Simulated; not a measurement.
## Equation of state of hafnium, fcc

Computed with an electronic-structure code, DFT, revPBE, plane waves (420 eV) with PAW, scalar-relativistic. The PAW files were generated under PBE, with cores re-solved for the functional.

The cell is scaled uniformly from the relaxed one, with fractional coordinates and shape fixed. Energies are extrapolated to zero smearing, pressures are those at the given smearing. Magnetic state: spin not included.

```tsv
V (Å³/atom)	E − E₀ (meV/atom)	P (GPa)
20.287	118.8	15.43
21.209	49.2	9.38
22.131	11.3	4.31
23.053	0.0	0.04
23.975	11.2	-3.56
24.898	41.4	-6.60
25.820	87.6	-9.17
```

(1) Fit a third-order Birch-Murnaghan equation.

Results:

(1) V₀ = 23.03 Å³/atom, B₀ = 98 GPa, B₀′ = 3.2.

Timing: 7 timed runs behind this (revPBE equation of state) took 1.1 to 1.9 s of wall time each (median 1.5 s), on 2 threads (processor not recorded). The program was a development build.
